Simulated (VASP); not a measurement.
# B9PdN9 in VASP: notebook, part 2 of 2

VASP 6.6.1.

## (3) Single point, PBE

Contents of INCAR:

```
SYSTEM = B9PdN9
PREC = Accurate
ENCUT = 520
EDIFF = 1E-7
ISMEAR = 0
SIGMA = 0.02
LREAL = Auto
LASPH = .True.
NELM = 80
ALGO = Normal
ISIF = 2
LWAVE = .False.
LCHARG = .True.
GGA = PE
LELF = .True.
LVHAR = .True.
NBANDS = 56
```

Contents of KPOINTS:

```
Automatic mesh
0
Gamma
  2 2 1
  0 0 0
```

Contents of POSCAR:

```
B9PdN9
1.0
    7.5299998742      0.0000000726      0.0000000000
   -3.7649998742      6.5211710726      0.0000000000
    0.0000000000      0.0000000000     13.0000000000
B N Pd
9 9 1
Direct
    0.0000696649      0.0003071114      0.0772671046
    0.0010260413      0.3338463540      0.0760072669
    0.0000696649      0.6664292202      0.0772671046
    0.3359191428      0.0012929047      0.0857438467
    0.3347802074      0.3348598257      0.0777381721
    0.3347802074      0.6665870484      0.0777381721
    0.6680812033      0.0008074172      0.0757624424
    0.6680812033      0.3339404528      0.0757624424
    0.6675101227      0.6670883947      0.0743168131
    0.2225842718      0.1126556727      0.0799195130
    0.2231754431      0.4449210549      0.0767376189
    0.2225842718      0.7765952658      0.0799195130
    0.5586804898      0.1126735782      0.0770353507
    0.5566968593      0.4450107235      0.0755252766
    0.5566968593      0.7783528025      0.0755252766
    0.8900314922      0.1118413159      0.0754318032
    0.8900314922      0.4448568429      0.0754318032
    0.8892449617      0.7779558142      0.0738116793
    0.2392158108     -0.0470587613      0.2469050109
```

Potentials or basis: VASP PAW PBE potentials, release 64 (B, N, Pd).

Run with:

```
> cat potpaw_PBE.64/B/POTCAR potpaw_PBE.64/N/POTCAR potpaw_PBE.64/Pd/POTCAR > POTCAR
> mpirun -np 1 vasp_std > vasp.out
```

OUTCAR:

```text
SYSTEM = B9PdN9
   PREC = Accurate
   ENCUT = 520
   EDIFF = 1E-7
   ISMEAR = 0
   LREAL = Auto
   LASPH = .True.
   NELM = 80
   ISIF = 2
   GGA = PE

 ion  position               nearest neighbor table
   1  0.000  0.000  0.077-  16 1.45  18 1.45  10 1.45
   2  0.001  0.334  0.076-  17 1.45  16 1.45  11 1.45
   3  0.000  0.666  0.077-  17 1.45  18 1.45  12 1.45
   4  0.336  0.001  0.086-  13 1.46  12 1.47  10 1.47  19 2.19
   5  0.335  0.335  0.078-  11 1.45  14 1.45  10 1.45
   6  0.335  0.667  0.078-  11 1.45  15 1.45  12 1.45
   7  0.668  0.001  0.076-  13 1.44  16 1.45  15 1.45
   8  0.668  0.334  0.076-  13 1.44  17 1.45  14 1.45
   9  0.668  0.667  0.074-  18 1.45  14 1.45  15 1.45
  10  0.223  0.113  0.080-   5 1.45   1 1.45   4 1.47  19 2.51
  11  0.223  0.445  0.077-   6 1.45   5 1.45   2 1.45
  12  0.223  0.777  0.080-   6 1.45   3 1.45   4 1.47  19 2.51
  13  0.559  0.113  0.077-   7 1.44   8 1.44   4 1.46
  14  0.557  0.445  0.076-   5 1.45   9 1.45   8 1.45
  15  0.557  0.778  0.076-   6 1.45   9 1.45   7 1.45
  16  0.890  0.112  0.075-   1 1.45   7 1.45   2 1.45
  17  0.890  0.445  0.075-   3 1.45   8 1.45   2 1.45
[... 210 lines left out ...]
  band No.  band energies     occupation
      1     -21.0037      2.00000
      2     -19.1467      2.00000
      3     -19.1450      2.00000
      4     -19.0539      2.00000
      5     -19.0331      2.00000
      6     -19.0227      2.00000
[... 157 lines left out ...]
     52       3.3354      0.00000
     53       3.5660      0.00000
 [bands above 53 left out]

------------------------ aborting loop because EDIFF is reached ----------------------------------------

  FORCE on cell =-STRESS in cart. coord.  units (eV):
  Direction    XX          YY          ZZ          XY          YZ          ZX
  --------------------------------------------------------------------------------------
  -------------------------------------------------------------------------------------
  Total        3.3938284      3.2622959     -0.1639174      0.1139105     -0.0143786     -0.0249064
  in kB        8.5179787      8.1878527     -0.4114072      0.2858975     -0.0360880     -0.0625112
  external PRESSURE =       5.4314747 kB  Pullay stress =       0.0000000 kB

 VOLUME and BASIS-vectors are now :
 -----------------------------------------------------------------------------
  energy-cutoff  :      520.00
  volume of cell :      638.36
      direct lattice vectors                 reciprocal lattice vectors
     7.529999874  0.000000073  0.000000000     0.132802126  0.076673343  0.000000000
    -3.764999874  6.521171073  0.000000000    -0.000000001  0.153346689  0.000000000
     0.000000000  0.000000000 13.000000000     0.000000000  0.000000000  0.076923077

 POSITION                                       TOTAL-FORCE (eV/Angst)
 -----------------------------------------------------------------------------------
     -0.00063      0.00200      1.00447        -0.004533      0.000609      0.007384
     -1.24921      2.17707      0.98809         0.001568      0.000905      0.001969
     -2.50858      4.34590      1.00447        -0.001739     -0.004231      0.007384
      2.52460      0.00843      1.11467         0.011144      0.006434     -0.011476
      1.26015      2.18368      1.01060        -0.006094      0.005649     -0.000196
      0.01119      4.34693      1.01060         0.001846     -0.008102     -0.000196
[... 11 lines left out ...]
      3.76701      5.07318      0.95955        -0.007114     -0.004107     -0.002653
     -1.78653      6.21429      3.20977        -0.011320     -0.006536      0.008416
 -----------------------------------------------------------------------------------
    total drift:                                0.004635      0.002599     -0.000381

  FREE ENERGIE OF THE ION-ELECTRON SYSTEM (eV)
  ---------------------------------------------------
  free  energy   TOTEN  =      -160.5993516079 eV

  energy  without entropy=     -160.5993516079  energy(sigma->0) =     -160.59935161
```

OSZICAR:

```text
N       E                     dE             d eps       ncg     rms          rms(c)
DAV:   1     0.736088034530E+03    0.73609E+03   -0.32445E+04   336   0.115E+03
DAV:   2    -0.481118759103E+02   -0.78420E+03   -0.74255E+03   488   0.278E+02
DAV:   3    -0.173594647039E+03   -0.12548E+03   -0.12429E+03   400   0.123E+02
[... 18 lines left out ...]
DAV:  22    -0.160599347134E+03   -0.24702E-05   -0.24573E-07   288   0.119E-03    0.335E-04
DAV:  23    -0.160599350154E+03   -0.30201E-05   -0.26122E-07   256   0.976E-04    0.191E-04
DAV:  24    -0.160599351291E+03   -0.11368E-05   -0.67846E-08   240   0.562E-04    0.148E-04
DAV:  25    -0.160599351542E+03   -0.25168E-06   -0.27086E-08   256   0.378E-04    0.769E-05
DAV:  26    -0.160599351608E+03   -0.65502E-07   -0.50628E-09   272   0.243E-04
   1 F= -.16059935E+03 E0= -.16059935E+03  d E =-.122066E-15
```

It took 3.8 min on 1 thread of AMD EPYC 9R45 (Zen 5), shared host; peak memory 0.61 GiB.

What came out:

```
Free energy            : -160.5994 eV
Largest force          : 0.017 eV/Å
Band gap on the k mesh : 1.25 eV, direct
```

Forces on the atoms (eV/Å):
```
B   -0.005  0.001  0.007
B    0.002  0.001  0.002
B   -0.002 -0.004  0.007
B    0.011  0.006 -0.011
B   -0.006  0.006  0.000
B    0.002 -0.008  0.000
B    0.002  0.004 -0.002
B    0.004 -0.001 -0.002
B    0.000  0.000  0.000
N    0.003  0.008 -0.006
N    0.003  0.002  0.001
N    0.008 -0.002 -0.006
N    0.004  0.002 -0.004
N    0.000 -0.004  0.001
N   -0.003  0.001  0.001
N   -0.002 -0.001  0.003
N   -0.002 -0.002  0.003
N   -0.007 -0.004 -0.003
Pd  -0.011 -0.007  0.008
```

Caveat: the k mesh is coarse (spacing up to 0.48 Å⁻¹), so the values aren't converged.

## (4) Relaxation of the atoms, PBE

Contents of INCAR:

```
PREC = Accurate
ENCUT = 520
EDIFF = 1E-6
ISMEAR = 0
SIGMA = 0.02
LREAL = Auto
LASPH = True
NELM = 100
ALGO = Normal
ISIF = 2
LWAVE = False
LCHARG = False
GGA = PE
IBRION = 2
NSW = 80
EDIFFG = -0.03
```

Contents of KPOINTS:

```
regular mesh
0
Gamma
  2 2 1
```

Contents of POSCAR:

```
B9PdN9
1.0
    7.5300000000      0.0000000000      0.0000000000
   -3.7650000000      6.5211710000      0.0000000000
    0.0000000000      0.0000000000     13.0000000000
B N Pd
9 9 1
Direct
    0.0000000000      0.0000000000      0.0769230800
    0.0000000100      0.3333333500      0.0769230800
    0.0000000100      0.6666667000      0.0769230800
    0.3333333300      0.0000000000      0.0769230800
    0.3333333400      0.3333333500      0.0769230800
    0.3333333500      0.6666667000      0.0769230800
    0.6666666700      0.0000000000      0.0769230800
    0.6666666700      0.3333333500      0.0769230800
    0.6666666800      0.6666667000      0.0769230800
    0.2222222200      0.1111111200      0.0769230800
    0.2222222300      0.4444444600      0.0769230800
    0.2222222400      0.7777778100      0.0769230800
    0.5555555600      0.1111111200      0.0769230800
    0.5555555700      0.4444444600      0.0769230800
    0.5555555700      0.7777778100      0.0769230800
    0.8888888900      0.1111111200      0.0769230800
    0.8888889000      0.4444444600      0.0769230800
    0.8888889100      0.7777778100      0.0769230800
    0.2592592600     -0.0370370400      0.2492307700
```

Run with:

```
> cat potpaw_PBE.64/B/POTCAR potpaw_PBE.64/N/POTCAR potpaw_PBE.64/Pd/POTCAR > POTCAR
> mpirun -np 1 vasp_std > vasp.out
```

Wall time 33 min (1 thread of AMD EPYC 9R45 (Zen 5), shared host); peak memory 0.72 GiB.

Results (log left out):

| Item | Value |
| --- | --- |
| Free energy | -160.5984 eV |
| Energy gained by relaxing | 3.9 meV/atom |
| Ionic steps | 39 |
| Largest force after relaxing | 0.029 eV/Å |
| Band gap on the k mesh | 1.25 eV, direct |

Forces on the atoms (eV/Å):
```
B   -0.010  0.008 -0.002
B    0.005  0.003  0.018
B    0.002 -0.013 -0.002
B    0.009  0.005 -0.015
B    0.011 -0.012 -0.006
B   -0.005  0.016 -0.006
B    0.002 -0.010  0.001
B   -0.008  0.006  0.001
B    0.001  0.000  0.024
N    0.001  0.015 -0.008
N   -0.008 -0.005 -0.010
N    0.014 -0.007 -0.008
N   -0.007 -0.004 -0.010
N    0.012 -0.003  0.003
N    0.003  0.012  0.003
N    0.008 -0.011  0.007
N   -0.005  0.013  0.007
N   -0.003 -0.002 -0.014
Pd  -0.021 -0.012  0.015
```

Step by step:
| step | energy change (eV) | largest force (eV/Å) | pressure (GPa) |
| --- | --- | --- | --- |
| 1 | 0.0000 | 1.0392 | 0.45 |
| 2 | -0.0356 | 0.7458 | 0.50 |
| 3 | -0.0416 | 0.5917 | 0.49 |
| 4 | -0.0392 | 0.6725 | 0.54 |
| 5 | -0.0547 | 0.2275 | 0.51 |
| 6 | -0.0609 | 0.1819 | 0.55 |
| 7 | -0.0617 | 0.1674 | 0.54 |
| 8 | -0.0646 | 0.1082 | 0.56 |
| 9 | -0.0646 | 0.1096 | 0.56 |
| 10 | -0.0669 | 0.1226 | 0.57 |
| 11 | -0.0672 | 0.1664 | 0.58 |
| 12 | -0.0684 | 0.1054 | 0.58 |
| 13 | -0.0684 | 0.1052 | 0.58 |
| 14 | -0.0695 | 0.1035 | 0.58 |
| 15 | -0.0701 | 0.1025 | 0.57 |
| 16 | -0.0708 | 0.0964 | 0.57 |
| 17 | -0.0711 | 0.0886 | 0.57 |
| 18 | -0.0716 | 0.0812 | 0.56 |
| 19 | -0.0723 | 0.0655 | 0.56 |
| 20 | -0.0723 | 0.1185 | 0.54 |
| 21 | -0.0725 | 0.0752 | 0.55 |
| 22 | -0.0730 | 0.0608 | 0.54 |
| 23 | -0.0731 | 0.0774 | 0.54 |
| 24 | -0.0735 | 0.0465 | 0.53 |
| 25 | -0.0737 | 0.0363 | 0.53 |
| 26 | -0.0737 | 0.0370 | 0.53 |
| 27 | -0.0738 | 0.0390 | 0.53 |
| 28 | -0.0738 | 0.0390 | 0.53 |
| 29 | -0.0739 | 0.0376 | 0.53 |
| 30 | -0.0740 | 0.0402 | 0.53 |
| 31 | -0.0740 | 0.0381 | 0.53 |
| 32 | -0.0741 | 0.0342 | 0.53 |
| 33 | -0.0742 | 0.0302 | 0.53 |
| 34 | -0.0742 | 0.0384 | 0.53 |
| 35 | -0.0743 | 0.0348 | 0.54 |
| 36 | -0.0745 | 0.0354 | 0.54 |
| 37 | -0.0747 | 0.0323 | 0.54 |
| 38 | -0.0747 | 0.0319 | 0.54 |
| 39 | -0.0749 | 0.0290 | 0.54 |

Final structure:
```
B N Pd
1.0
     7.53000    0.00000    0.00000
    -3.76500    6.52117    0.00000
     0.00000    0.00000   13.00000
B N Pd
9 9 1
Direct
  0.99977 0.00012 0.07741
  0.00071 0.33369 0.07577
  0.99977 0.66632 0.07741
  0.33572 0.00119 0.08599
  0.33441 0.33472 0.07786
  0.33441 0.66636 0.07786
  0.66782 0.00068 0.07542
  0.66782 0.33380 0.07542
  0.66716 0.66691 0.07403
  0.22225 0.11247 0.08035
  0.22286 0.44476 0.07692
  0.22225 0.77644 0.08035
  0.55848 0.11257 0.07678
  0.55633 0.44483 0.07522
  0.55633 0.77816 0.07522
  0.88975 0.11171 0.07510
  0.88975 0.44471 0.07510
  0.88893 0.77780 0.07408
  0.24476 0.95571 0.24754
```

Levels at points of the mesh, in eV from the valence-band top:
```csv
k point,band 39,band 40,band 41,band 42,band 43,band 44
"(0.00, 0.00, 0.00)",-0.42,-0.24,0.00,1.25,3.20,3.28
"(0.50, 0.00, 0.00)",-0.42,-0.24,-0.07,1.43,3.11,3.66
"(0.00, 0.50, 0.00)",-0.44,-0.26,-0.02,1.43,3.36,3.46
```

Caveat: the k mesh is coarse (spacing up to 0.48 Å⁻¹), so the values aren't converged. PBE gaps usually lie below the measured ones, often by a third to a half.
